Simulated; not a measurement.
# AlGaO3: the cell at several levels of theory, part 2 of 3

The system is AlGaO3 in the corundum host structure, a generated structure that needn't be the ground state.

Plane waves. Earlier steps stand in the parts before.

## (3) Relaxation with r2SCAN

The cell of step 2 is the starting point.

input.yaml

```yaml
crystal:
  lattice:
    - [2.4685125475, 1.4251963838, 4.4545377985]
    - [-2.4685125475, 1.4251963838, 4.4545377985]
    - [0.0, -2.8503927676, 4.4545377985]
  atoms:
    - { symbol: Al, position: [0.3967709434, 0.3967709434, 0.3967709434] }
    - { symbol: Al, position: [0.6032290566, 0.6032290566, 0.6032290566] }
    - { symbol: Ga, position: [0.8953057258, 0.8953057258, 0.8953057258] }
    - { symbol: Ga, position: [0.1046942742, 0.1046942742, 0.1046942742] }
    - { symbol: O, position: [0.2067253101, 0.7932746899, 0.5] }
    - { symbol: O, position: [0.6826501588, 0.0, 0.3173498412] }
    - { symbol: O, position: [0.7932746899, 0.5, 0.2067253101] }
    - { symbol: O, position: [0.5, 0.2067253101, 0.7932746899] }
    - { symbol: O, position: [0.0, 0.3173498412, 0.6826501588] }
    - { symbol: O, position: [0.3173498412, 0.6826501588, 0.0] }
kpoints:
  mp_grid: { grid: [6, 6, 6] }
hamiltonian:
  xc: r2scan
scf:
  occupations: { method: fermi_dirac, width: 0.02 }
relax:
  f_tol: 0.005
  cell: {}
```

On the command line:

```
> dft run input.yaml --threads 2 --pin off --max-ram 29491MiB --backend cpu --events-out ev --progress --plain --runs-dir out
```

What it wrote:

```text
Engine: dft, x86_64-unknown-linux-gnu
Pseudopotentials: kind: paw
Pseudopotential: Al, paw, valence charge 3, recommended cutoff 500 eV (meta_gga), Al.paw
Pseudopotential: Ga, paw, valence charge 13, recommended cutoff 500 eV (meta_gga), Ga.paw
Pseudopotential: O, paw, valence charge 6, recommended cutoff 500 eV (meta_gga), O.paw
Functional definition: r2SCAN
  parameter k0 = 0.174
  parameter k1 = 0.065
  parameter a1 = 4.9479
  exchange = r2scan_x(k0 = k0, k1 = k1, a1 = a1)
  correlation = r2scan_c
Crystal: 10 atoms, lattice volume = 94.029 Å³
Basis set: ecut = 500 eV, 2375 PW (Γ), exchange–correlation on 160×160×160 points (64 copies of the dense FFT grid, shifted against one another)
Bands: 44, of which v1, the nominal top of the filled ones, is band 34 counted from 1 (33 counted from 0)
Symmetry: 6 space group operations
Space group: R32 (ITA 155), of the structure as read, at distance tolerance 4.5e-5 Å
k-points: 32 of 216 (time reversal used)
Non-local potential: Al, projectors of the file, l = 0: 2, l = 1: 2, l = 2: 1
Non-local potential: Ga, projectors of the file, l = 0: 2, l = 1: 2, l = 2: 3, l = 3: 1
Non-local potential: O, projectors of the file, l = 0: 2, l = 1: 2, l = 2: 1
PAW form: soft (Blöchl's): semilocal exchange-correlation on the pseudo side does not see the compensation charge
PAW frozen core: Al, regenerated for the run's functional (the file was generated under x = pbe(κ = 0.804, μ = 0.2195149727645171), c = pbe(β = 0.06672455060314922))
PAW frozen core: Ga, regenerated for the run's functional (the file was generated under x = pbe(κ = 0.804, μ = 0.2195149727645171), c = pbe(β = 0.06672455060314922))
PAW frozen core: O, regenerated for the run's functional (the file was generated under x = pbe(κ = 0.804, μ = 0.2195149727645171), c = pbe(β = 0.06672455060314922))
PAW one-centre angular grid: Al, 302 points (default); XC on 160 Gauss nodes
PAW one-centre angular grid: Ga, 590 points (default); XC on 160 Gauss nodes
PAW one-centre angular grid: O, 302 points (default); XC on 160 Gauss nodes
Initial density: superposition of atomic densities (neutral atoms: chi_scale 0, normalization atom), corrected by the library's trained network
Initial wavefunctions: pseudopotential atomic-orbital guess
Functional: x = r2scan, c = r2scan; τ floored in thin density (d = 2e-4 eV/Å³)
SCF iter   1: F=—  HF=-12083.603126 eV  |F-HF|=—  |Δ(HF+E_count)|=         —  Δρ=1.21e-2  dr2=7.94e-2  dr2_τ=4.56e-1  ethr=1.77e-3  ⟨swp⟩=6.7  Hψ=6044  notcnv=0  defer=12
preconditioner: auto → Resta (q_TF=auto, 2.585 Å⁻¹)  ε∞=3.7  [insulator: Δε(μ)=4.489 eV  Ē_g=19.141 eV  σ=0.020 eV  W_gap=1.00  n_scr=26 (ndim 8)  ℏωp=31.6 eV  f_vac=0.004  D(μ)=0.00/eV (n_scr^D=0)  ε∞_Penn≈3.7]
SCF iter   2: F=—  HF=-12083.943329 eV  |F-HF|=—  |Δ(HF+E_count)|=   3.40e-1  Δρ=6.64e-3  dr2=2.68e-2  dr2_τ=1.12e-3  ethr=1.17e-4  ⟨swp⟩=3.0  Hψ=3094  notcnv=0  defer=120
SCF iter   3: F=—  HF=-12083.942183 eV  |F-HF|=—  |Δ(HF+E_count)|=   1.15e-3  Δρ=3.15e-3  dr2=3.67e-3  dr2_τ=5.59e-4  ethr=3.94e-5  ⟨swp⟩=2.0  Hψ=2384  notcnv=0  defer=88
automatic band count: iteration 3 solves 43 bands in place of 44: the levels show a gap, and the empty bands left out lie too high to hold charge; the band table lists the bands solved (type scf.n_extra_bands for more)
SCF iter   4: F=—  HF=-12083.940605 eV  |F-HF|=—  |Δ(HF+E_count)|=   1.58e-3  Δρ=5.49e-4  dr2=1.73e-4  dr2_τ=5.48e-5  ethr=5.39e-6  ⟨swp⟩=2.0  Hψ=2384  notcnv=0  defer=88
SCF iter   5: F=—  HF=-12083.940613 eV  |F-HF|=—  |Δ(HF+E_count)|=   7.78e-6  Δρ=1.52e-4  dr2=1.85e-5  dr2_τ=1.38e-6  ethr=2.54e-7  ⟨swp⟩=2.0  Hψ=2368  notcnv=0  defer=88
SCF iter   6: F=—  HF=-12083.940613 eV  |F-HF|=—  |Δ(HF+E_count)|=   4.66e-7  Δρ=6.85e-5  dr2=3.41e-6  dr2_τ=3.14e-7  ethr=2.73e-8  ⟨swp⟩=2.0  Hψ=2376  notcnv=0  defer=88
SCF iter   7: F=—  HF=-12083.940613 eV  |F-HF|=—  |Δ(HF+E_count)|=   6.85e-7  Δρ=1.67e-5  dr2=2.05e-7  dr2_τ=2.81e-8  ethr=5.02e-9  ⟨swp⟩=2.0  Hψ=2344  notcnv=0  defer=88
SCF iter   8: F=-12083.940613 eV  HF=-12083.940613 eV  |F-HF|=8.04e-9  |Δ(HF+E_count)|=   4.50e-9  Δρ=6.04e-6  dr2=2.87e-8  dr2_τ=2.52e-9  ethr=1.47e-10  ⟨swp⟩=4.0  Hψ=4540  notcnv=0
SCF 1 converged in 8 iterations: F = -12083.940613 eV  dr2 = 2.87e-8
relax step   1: F+E_penalty+E_count = -12083.94061265 eV  Δ(F+E_penalty+E_count) = +0.000e0 eV  max|allowed force component| = 1.326e-1 eV/Å  Δτ_max = 0.0000 Å  P = -8.330 GPa  Ω = 94.029 Å³  (8 SCF iters, dr2 threshold 1.00e-7 eV, accepted)
Crystal: 10 atoms, lattice volume = 92.179 Å³
Basis set: ecut = 500 eV, 2303 PW (Γ), exchange–correlation on 160×160×160 points (64 copies of the dense FFT grid, shifted against one another)
Initial density: handed on by an earlier stage of this run
Initial wavefunctions: those handed on with the density
iter 1 solved again at ethr=1.38e-5 eV; its pass at ethr=3.10e-3 eV (dr2=9.41e-3 eV) is discarded
SCF iter   1: F=—  HF=-12084.005015 eV  |F-HF|=—  |Δ(HF+E_count)|=         —  Δρ=3.42e-3  dr2=9.24e-3  dr2_τ=2.35e-2  ethr=1.38e-5  ⟨swp⟩=2.2  Hψ=6227  notcnv=0
automatic band count: iteration 1 solves 39 bands in place of 44: the levels show a gap, and the empty bands left out lie too high to hold charge; the band table lists the bands solved (type scf.n_extra_bands for more)
preconditioner: auto → Resta (q_TF=auto, 2.593 Å⁻¹)  ε∞=4.3  [insulator: Δε(μ)=4.768 eV  Ē_g=17.566 eV  σ=0.020 eV  W_gap=1.00  n_scr=26 (ndim 8)  ℏωp=31.9 eV  f_vac=0.004  D(μ)=0.00/eV (n_scr^D=0)  ε∞_Penn≈4.3]
SCF iter   2: F=—  HF=-12084.015304 eV  |F-HF|=—  |Δ(HF+E_count)|=   1.03e-2  Δρ=1.30e-3  dr2=1.58e-3  dr2_τ=9.54e-5  ethr=1.36e-5  ⟨swp⟩=2.7  Hψ=2520  notcnv=0
SCF iter   3: F=—  HF=-12084.015151 eV  |F-HF|=—  |Δ(HF+E_count)|=   1.53e-4  Δρ=6.04e-4  dr2=2.52e-4  dr2_τ=1.76e-5  ethr=2.33e-6  ⟨swp⟩=3.0  Hψ=2396  notcnv=0
SCF iter   4: F=—  HF=-12084.015107 eV  |F-HF|=—  |Δ(HF+E_count)|=   4.45e-5  Δρ=2.13e-4  dr2=4.48e-5  dr2_τ=3.55e-6  ethr=3.70e-7  ⟨swp⟩=2.3  Hψ=2143  notcnv=0
SCF iter   5: F=—  HF=-12084.015106 eV  |F-HF|=—  |Δ(HF+E_count)|=   9.92e-7  Δρ=5.63e-5  dr2=2.84e-6  dr2_τ=9.05e-8  ethr=6.59e-8  ⟨swp⟩=2.9  Hψ=2567  notcnv=0
SCF iter   6: F=-12084.015106 eV  HF=-12084.015107 eV  |F-HF|=3.30e-7  |Δ(HF+E_count)|=   6.24e-7  Δρ=2.88e-5  dr2=5.78e-7  dr2_τ=4.50e-8  ethr=1.47e-9  ⟨swp⟩=4.1  Hψ=4565  notcnv=0
SCF 2 converged in 6 iterations: F = -12084.015106 eV  dr2 = 5.78e-7
relax step   2: F+E_penalty+E_count = -12084.01510631 eV  Δ(F+E_penalty+E_count) = -7.449e-2 eV  max|allowed force component| = 4.695e-2 eV/Å  Δτ_max = 0.0059 Å  P = -3.953 GPa  Ω = 92.179 Å³  energy of the carried Pulay correction = +1.182e-3 eV  (6 SCF iters, dr2 threshold 1.00e-6 eV, accepted)
Crystal: 10 atoms, lattice volume = 90.580 Å³
iter 1 solved again at ethr=1.02e-5 eV; its pass at ethr=3.10e-3 eV (dr2=6.94e-3 eV) is discarded
SCF iter   1: F=—  HF=-12084.028057 eV  |F-HF|=—  |Δ(HF+E_count)|=         —  Δρ=3.28e-3  dr2=7.21e-3  dr2_τ=1.38e-2  ethr=1.02e-5  ⟨swp⟩=1.5  Hψ=6011  notcnv=0
automatic band count: iteration 1 solves 39 bands in place of 44: the levels show a gap, and the empty bands left out lie too high to hold charge; the band table lists the bands solved (type scf.n_extra_bands for more)
preconditioner: auto → Resta (q_TF=auto, 2.601 Å⁻¹)  ε∞=4.3  [insulator: Δε(μ)=4.987 eV  Ē_g=17.768 eV  σ=0.020 eV  W_gap=1.00  n_scr=26 (ndim 8)  ℏωp=32.2 eV  f_vac=0.004  D(μ)=0.00/eV (n_scr^D=0)  ε∞_Penn≈4.3]
SCF iter   2: F=—  HF=-12084.035718 eV  |F-HF|=—  |Δ(HF+E_count)|=   7.66e-3  Δρ=1.29e-3  dr2=1.20e-3  dr2_τ=7.77e-5  ethr=1.02e-5  ⟨swp⟩=2.1  Hψ=2497  notcnv=0
SCF iter   3: F=—  HF=-12084.035634 eV  |F-HF|=—  |Δ(HF+E_count)|=   8.38e-5  Δρ=5.06e-4  dr2=1.57e-4  dr2_τ=1.06e-5  ethr=1.77e-6  ⟨swp⟩=3.0  Hψ=2476  notcnv=0
SCF iter   4: F=—  HF=-12084.035621 eV  |F-HF|=—  |Δ(HF+E_count)|=   1.30e-5  Δρ=1.79e-4  dr2=2.73e-5  dr2_τ=2.48e-6  ethr=2.31e-7  ⟨swp⟩=2.2  Hψ=2103  notcnv=0
SCF iter   5: F=—  HF=-12084.035622 eV  |F-HF|=—  |Δ(HF+E_count)|=   3.60e-7  Δρ=5.66e-5  dr2=2.50e-6  dr2_τ=7.60e-8  ethr=4.01e-8  ⟨swp⟩=3.0  Hψ=2656  notcnv=0
SCF iter   6: F=-12084.035622 eV  HF=-12084.035622 eV  |F-HF|=2.30e-7  |Δ(HF+E_count)|=   4.41e-7  Δρ=2.35e-5  dr2=3.92e-7  dr2_τ=3.55e-8  ethr=1.47e-9  ⟨swp⟩=4.0  Hψ=4385  notcnv=0
SCF 3 converged in 6 iterations: F = -12084.035622 eV  dr2 = 3.92e-7
relax step   3: F+E_penalty+E_count = -12084.03562183 eV  Δ(F+E_penalty+E_count) = -2.052e-2 eV  max|allowed force component| = 4.220e-2 eV/Å  Δτ_max = 0.0039 Å  P = +0.236 GPa  Ω = 90.580 Å³  energy of the carried Pulay correction = +2.222e-3 eV  (6 SCF iters, dr2 threshold 1.00e-6 eV, accepted)
Crystal: 10 atoms, lattice volume = 90.660 Å³
iter 1 solved again at ethr=5.44e-8 eV; its pass at ethr=3.10e-3 eV (dr2=3.70e-5 eV) is discarded
SCF iter   1: F=—  HF=-12084.035691 eV  |F-HF|=—  |Δ(HF+E_count)|=         —  Δρ=2.16e-4  dr2=3.61e-5  dr2_τ=1.09e-4  ethr=5.44e-8  ⟨swp⟩=2.5  Hψ=6069  notcnv=0
automatic band count: iteration 1 solves 39 bands in place of 44: the levels show a gap, and the empty bands left out lie too high to hold charge; the band table lists the bands solved (type scf.n_extra_bands for more)
preconditioner: auto → Resta (q_TF=auto, 2.601 Å⁻¹)  ε∞=4.3  [insulator: Δε(μ)=4.964 eV  Ē_g=17.723 eV  σ=0.020 eV  W_gap=1.00  n_scr=26 (ndim 8)  ℏωp=32.2 eV  f_vac=0.005  D(μ)=0.00/eV (n_scr^D=0)  ε∞_Penn≈4.3]
SCF iter   2: F=—  HF=-12084.035717 eV  |F-HF|=—  |Δ(HF+E_count)|=   2.58e-5  Δρ=8.47e-5  dr2=6.26e-6  dr2_τ=4.09e-7  ethr=5.30e-8  ⟨swp⟩=2.0  Hψ=2270  notcnv=0
SCF iter   3: F=—  HF=-12084.035716 eV  |F-HF|=—  |Δ(HF+E_count)|=   7.46e-7  Δρ=3.62e-5  dr2=1.03e-6  dr2_τ=6.37e-8  ethr=9.21e-9  ⟨swp⟩=2.2  Hψ=1945  notcnv=0
SCF iter   4: F=-12084.035716 eV  HF=-12084.035716 eV  |F-HF|=5.98e-8  |Δ(HF+E_count)|=   1.37e-7  Δρ=1.19e-5  dr2=1.57e-7  dr2_τ=1.43e-8  ethr=3.44e-10  ⟨swp⟩=4.0  Hψ=4601  notcnv=0
SCF 4 converged in 4 iterations: F = -12084.035716 eV  dr2 = 1.57e-7
relax step   4: F+E_penalty+E_count = -12084.03571576 eV  Δ(F+E_penalty+E_count) = -9.393e-5 eV  max|allowed force component| = 1.727e-2 eV/Å  Δτ_max = 0.0010 Å  P = +0.001 GPa  Ω = 90.660 Å³  energy of the carried Pulay correction = +2.169e-3 eV  (4 SCF iters, dr2 threshold 2.34e-7 eV, accepted)
Crystal: 10 atoms, lattice volume = 90.664 Å³
iter 1 solved again at ethr=1.46e-7 eV; its pass at ethr=3.10e-3 eV (dr2=9.90e-5 eV) is discarded
SCF iter   1: F=—  HF=-12084.035703 eV  |F-HF|=—  |Δ(HF+E_count)|=         —  Δρ=5.20e-4  dr2=9.93e-5  dr2_τ=6.06e-5  ethr=1.46e-7  ⟨swp⟩=1.1  Hψ=4948  notcnv=0
automatic band count: iteration 1 solves 39 bands in place of 44: the levels show a gap, and the empty bands left out lie too high to hold charge; the band table lists the bands solved (type scf.n_extra_bands for more)
preconditioner: auto → Resta (q_TF=auto, 2.601 Å⁻¹)  ε∞=4.3  [insulator: Δε(μ)=4.967 eV  Ē_g=17.726 eV  σ=0.020 eV  W_gap=1.00  n_scr=26 (ndim 8)  ℏωp=32.2 eV  f_vac=0.005  D(μ)=0.00/eV (n_scr^D=0)  ε∞_Penn≈4.3]
SCF iter   2: F=—  HF=-12084.035710 eV  |F-HF|=—  |Δ(HF+E_count)|=   6.56e-6  Δρ=2.50e-4  dr2=1.95e-5  dr2_τ=7.11e-7  ethr=1.46e-7  ⟨swp⟩=2.3  Hψ=2060  notcnv=0
SCF iter   3: F=—  HF=-12084.035706 eV  |F-HF|=—  |Δ(HF+E_count)|=   3.29e-6  Δρ=5.27e-5  dr2=1.94e-6  dr2_τ=4.88e-7  ethr=2.87e-8  ⟨swp⟩=2.0  Hψ=2130  notcnv=0
SCF iter   4: F=—  HF=-12084.035710 eV  |F-HF|=—  |Δ(HF+E_count)|=   3.51e-6  Δρ=9.37e-6  dr2=1.21e-7  dr2_τ=4.69e-9  ethr=2.85e-9  ⟨swp⟩=2.4  Hψ=2268  notcnv=0
SCF iter   5: F=—  HF=-12084.035710 eV  |F-HF|=—  |Δ(HF+E_count)|=   2.09e-7  Δρ=5.64e-6  dr2=2.59e-8  dr2_τ=1.66e-9  ethr=2.74e-11  ⟨swp⟩=5.0  Hψ=5118  notcnv=0
SCF iter   6: F=-12084.035710 eV  HF=-12084.035710 eV  |F-HF|=9.75e-10  |Δ(HF+E_count)|=   5.77e-9  Δρ=1.73e-6  dr2=2.35e-9  dr2_τ=1.11e-10  ethr=2.74e-11  ⟨swp⟩=4.0  Hψ=4380  notcnv=0
SCF 5 converged in 6 iterations: F = -12084.035710 eV  dr2 = 2.35e-9
relax step   5: F+E_penalty+E_count = -12084.03570994 eV  Δ(F+E_penalty+E_count) = +5.822e-6 eV  max|allowed force component| = 2.470e-2 eV/Å  Δτ_max = 0.0016 Å  P = -0.007 GPa  Ω = 90.664 Å³  energy of the carried Pulay correction = +2.167e-3 eV  (6 SCF iters, dr2 threshold 1.87e-8 eV, rejected (line search))
iter 1 solved again at ethr=6.72e-8 eV; its pass at ethr=3.10e-3 eV (dr2=4.57e-5 eV) is discarded
SCF iter   1: F=—  HF=-12084.035738 eV  |F-HF|=—  |Δ(HF+E_count)|=         —  Δρ=3.65e-4  dr2=4.58e-5  dr2_τ=1.90e-5  ethr=6.72e-8  ⟨swp⟩=1.0  Hψ=4934  notcnv=0
automatic band count: iteration 1 solves 39 bands in place of 44: the levels show a gap, and the empty bands left out lie too high to hold charge; the band table lists the bands solved (type scf.n_extra_bands for more)
preconditioner: auto → Resta (q_TF=auto, 2.601 Å⁻¹)  ε∞=4.3  [insulator: Δε(μ)=4.965 eV  Ē_g=17.725 eV  σ=0.020 eV  W_gap=1.00  n_scr=26 (ndim 8)  ℏωp=32.2 eV  f_vac=0.005  D(μ)=0.00/eV (n_scr^D=0)  ε∞_Penn≈4.3]
SCF iter   2: F=—  HF=-12084.035741 eV  |F-HF|=—  |Δ(HF+E_count)|=   3.06e-6  Δρ=1.78e-4  dr2=9.68e-6  dr2_τ=2.95e-7  ethr=6.72e-8  ⟨swp⟩=2.0  Hψ=1675  notcnv=0
SCF iter   3: F=—  HF=-12084.035740 eV  |F-HF|=—  |Δ(HF+E_count)|=   8.68e-7  Δρ=3.57e-5  dr2=1.13e-6  dr2_τ=2.16e-7  ethr=1.42e-8  ⟨swp⟩=2.2  Hψ=2139  notcnv=0
SCF iter   4: F=—  HF=-12084.035737 eV  |F-HF|=—  |Δ(HF+E_count)|=   3.03e-6  Δρ=8.31e-6  dr2=1.41e-7  dr2_τ=3.78e-9  ethr=1.66e-9  ⟨swp⟩=2.6  Hψ=2238  notcnv=0
SCF iter   5: F=—  HF=-12084.035737 eV  |F-HF|=—  |Δ(HF+E_count)|=   4.87e-8  Δρ=4.50e-6  dr2=1.87e-8  dr2_τ=9.96e-10  ethr=2.07e-10  ⟨swp⟩=2.2  Hψ=2133  notcnv=0
SCF iter   6: F=—  HF=-12084.035737 eV  |F-HF|=—  |Δ(HF+E_count)|=   2.69e-9  Δρ=1.39e-6  dr2=1.19e-9  dr2_τ=8.12e-11  ethr=2.75e-11  ⟨swp⟩=2.0  Hψ=2083  notcnv=0
SCF iter   7: F=—  HF=-12084.035737 eV  |F-HF|=—  |Δ(HF+E_count)|=  3.73e-10  Δρ=8.21e-7  dr2=3.83e-10  dr2_τ=2.94e-11  ethr=1.75e-12  ⟨swp⟩=2.0  Hψ=2267  notcnv=0
SCF iter   8: F=-12084.035737 eV  HF=-12084.035737 eV  |F-HF|=3.64e-12  |Δ(HF+E_count)|=  4.67e-10  Δρ=1.21e-7  dr2=7.40e-12  dr2_τ=7.36e-13  ethr=1.00e-12  ⟨swp⟩=3.0  Hψ=5524  notcnv=0
SCF 6 converged in 8 iterations: F = -12084.035737 eV  dr2 = 7.40e-12
relax step   6: F+E_penalty+E_count = -12084.03573743 eV  Δ(F+E_penalty+E_count) = -2.167e-5 eV  max|allowed force component| = 2.696e-3 eV/Å  Δτ_max = 0.0008 Å  P = -0.007 GPa  Ω = 90.664 Å³  energy of the carried Pulay correction = +2.167e-3 eV  (8 SCF iters, accepted)
Initial wavefunctions: pseudopotential atomic-orbital guess (no wavefunctions were taken with the density)
iter 1 solved again at ethr=1.42e-8 eV; its pass at ethr=3.10e-3 eV (dr2=9.67e-6 eV) is discarded
SCF iter   1: F=—  HF=-12084.033405 eV  |F-HF|=—  |Δ(HF+E_count)|=         —  Δρ=1.23e-4  dr2=1.73e-6  dr2_τ=4.88e-6  ethr=1.42e-8  ⟨swp⟩=3.6  Hψ=10458  notcnv=0
preconditioner: auto → Resta (q_TF=auto, 2.601 Å⁻¹)  ε∞=3.7  [insulator: Δε(μ)=4.965 eV  Ē_g=19.456 eV  σ=0.020 eV  W_gap=1.00  n_scr=26 (ndim 8)  ℏωp=32.2 eV  f_vac=0.004  D(μ)=0.00/eV (n_scr^D=0)  ε∞_Penn≈3.7]
SCF iter   2: F=—  HF=-12084.033405 eV  |F-HF|=—  |Δ(HF+E_count)|=   2.83e-7  Δρ=6.81e-5  dr2=7.09e-7  dr2_τ=3.92e-7  ethr=2.54e-9  ⟨swp⟩=3.0  Hψ=2816  notcnv=0
SCF iter   3: F=—  HF=-12084.033405 eV  |F-HF|=—  |Δ(HF+E_count)|=   6.50e-7  Δρ=1.13e-5  dr2=1.59e-8  dr2_τ=1.43e-8  ethr=1.04e-9  ⟨swp⟩=3.0  Hψ=2832  notcnv=0
SCF iter   4: F=—  HF=-12084.033405 eV  |F-HF|=—  |Δ(HF+E_count)|=   1.67e-8  Δρ=1.87e-6  dr2=2.09e-9  dr2_τ=3.04e-10  ethr=2.33e-11  ⟨swp⟩=2.0  Hψ=2496  notcnv=0
SCF iter   5: F=—  HF=-12084.033405 eV  |F-HF|=—  |Δ(HF+E_count)|=  7.24e-10  Δρ=5.34e-7  dr2=1.56e-10  dr2_τ=2.17e-11  ethr=3.08e-12  ⟨swp⟩=2.0  Hψ=2295  notcnv=0
SCF iter   6: F=-12084.033405 eV  HF=-12084.033405 eV  |F-HF|=5.46e-12  |Δ(HF+E_count)|=  4.60e-10  Δρ=2.33e-7  dr2=1.38e-11  dr2_τ=3.33e-12  ethr=1.00e-12  ⟨swp⟩=4.0  Hψ=4754  notcnv=0
SCF 7 converged in 6 iterations: F = -12084.033405 eV  dr2 = 1.38e-11
relax step   7: F+E_penalty+E_count = -12084.03340547 eV  Δ(F+E_penalty+E_count) = +2.332e-3 eV  max|allowed force component| = 2.819e-3 eV/Å  Δτ_max = 0.0000 Å  P = +0.012 GPa  Ω = 90.664 Å³  stress off target by 1.40e-2 GPa  SCF on the basis re-selected at this cell (its energy is not comparable with the rows above)  (6 SCF iters)
basis re-selected at this cell: Δ(F+E_penalty+E_count) = +2.332e-3 eV, ΔP = +0.020 GPa vs the last step (what re-selecting the basis moved, of the pressure what is left beyond the Pulay correction that the steps carried, after the strain that the cell walked since its last selection, with what the two solves' SCF thresholds leave and, on support functions, any second-order correction that the steps lacked; it is no measure of the basis error at this ecutwfc). This SCF's stress stands 1.40e-2 GPa from its target on what of the cell is left free (relax.cell.stress_tol is 5.00e-2 GPa) and its largest allowed force component is 2.82e-3 eV/Å (relax.f_tol is 5.00e-3 eV/Å): within both
SCF converged after 6 iterations
Free energy (F): -12084.033405 eV
Harris-Foulkes:  -12084.033405 eV  (|F-HF|=5.46e-12)
Internal energy: -12084.033405 eV  (E = F + TS)
E sigma→0 (E₀):  -12084.033405 eV
Fermi energy:    10.674680 eV
--- Per-component energies (eV) ---
  E_band       = -15.892366
  E_kinetic    = 1360.320049
  E_local      = -5760.909739  (includes V_loc(G=0)·N_el)
  E_nonlocal   = 1175.866102
  E_hartree    = 2551.116801
  E_xc         = -643.010139
  E_vxc        = -821.287095  (∫ρ·V_xc dr)
  E_paw        = -5939.511367  (= ΣΔE_a)
  E_vpaw       = -1121.312527  (= ΣTr[D̂ρ^β])
  E_aug_tail   = 0.006277  (compensation charges beyond the density's cutoff)
  E_vtau       = 49.191051  (kinetic-family band-sum trace: ∫τ·v_τ [+ j·A + Jᵃ·Aᵃ] dr)
  E_ewald      = -4826.293388
  E_core_change = -1.618001  (= ΣΔE_core)
  E_smearing   = -0.000000  (= −TS)
  E_closure    = -0.000000  (closes the sum)
  Σ components = -12084.033405   (vs F -12084.033405, Δ=0.00e0)
--- Forces (eV/Å), atoms counted from 1 ---
  atom   1  Al    -0.00000000     0.00000000     0.00267450
  atom   2  Al    -0.00000000     0.00000000    -0.00267450
  atom   3  Ga     0.00000000    -0.00000000     0.00281918
  atom   4  Ga     0.00000000    -0.00000000    -0.00281918
  atom   5  O      0.00082564    -0.00000000    -0.00000000
  atom   6  O     -0.00001261    -0.00002185    -0.00000000
  atom   7  O     -0.00041282    -0.00071503    -0.00000000
  atom   8  O     -0.00041282     0.00071503    -0.00000000
  atom   9  O     -0.00001261     0.00002185     0.00000000
  atom  10  O      0.00002522     0.00000000     0.00000000
  max |Σ_I F_I| component: 1.39e-17 eV/Å
--- Stress (GPa, compression-positive) ---
        0.014045       0.000000      -0.000000
        0.000000       0.014045      -0.000000
       -0.000000      -0.000000       0.009172
  P = ⅓ Tr σ = 0.0124 GPa (0.124 kbar)
--- Relaxed structure (6 steps of the walk, 5 accepted, 1 SCFs on fresh bases) ---
  F+E_penalty+E_count = -12084.03340547 eV   max|allowed force component| = 2.819e-3 eV/Å   (the final SCF, on the basis selected at the relaxed cell)
  cell:  # Å, volume = 90.6640 Å³
    - [2.437911078995501, 1.4075286177184236, 4.403606316900222]
    - [-2.437911078995501, 1.4075286177184236, 4.403606316900222]
    - [1.4081138547610946e-33, -2.8150572354368464, 4.403606316900222]
  atoms:
    - { symbol: Al, position: [0.3970650282191556, 0.3970650282191556, 0.39706502821915557] }
    - { symbol: Al, position: [0.6029349717808443, 0.6029349717808443, 0.6029349717808444] }
    - { symbol: Ga, position: [0.895630882982067, 0.895630882982067, 0.895630882982067] }
    - { symbol: Ga, position: [0.10436911701793312, 0.10436911701793312, 0.10436911701793312] }
    - { symbol: O, position: [0.20548180883047462, 0.7945181911695254, 0.49999999999999994] }
    - { symbol: O, position: [0.6834967059942502, 0.0, 0.3165032940057498] }
    - { symbol: O, position: [0.7945181911695254, 0.49999999999999994, 0.20548180883047473] }
    - { symbol: O, position: [0.5, 0.20548180883047468, 0.7945181911695253] }
    - { symbol: O, position: [0.0, 0.3165032940057497, 0.6834967059942503] }
    - { symbol: O, position: [0.3165032940057497, 0.6834967059942502, 0.0] }
```

Run time: 65 s. Hardware: 2 threads of AMD EPYC 7R13 (Zen 3), shared host; peak memory 0.8 GiB.

Ionic steps:

| step | energy change (meV/atom) | largest force (eV/Å) | pressure (GPa) | volume (Å³/atom) |
| --- | --- | --- | --- | --- |
| 1 | 0.0 | 0.1326 | -8.33 | 9.403 |
| 2 | -7.4 | 0.0469 | -3.95 | 9.218 |
| 3 | -9.5 | 0.0422 | 0.24 | 9.058 |
| 4 | -9.5 | 0.0173 | 0.00 | 9.066 |
| 5* | -9.5 | 0.0247 | -0.01 | 9.066 |
| 6 | -9.5 | 0.0027 | -0.01 | 9.066 |
| 7 | -9.3 | 0.0028 | 0.01 | 9.066 |

A star marks a trial step that the optimiser took back.

Step 7 solves the same cell on a plane-wave basis chosen anew, so the energy can jump there without a move.

The table lists every geometry solved, with passes on a fresh basis, whose energies don't compare exactly with the rows above.

|  | before | after | change |
| --- | --- | --- | --- |
| a (Å) | 4.937 | 4.876 | -1.24 % |
| c (Å) | 13.364 | 13.211 | -1.14 % |
| volume (Å³/atom) | 9.403 | 9.066 | -3.58 % |
| shortest distance (Å) | 1.888 | 1.868 | -1.02 % |
| space group | R32 | R32 | same |

(Part 2 of 3 ends here.)
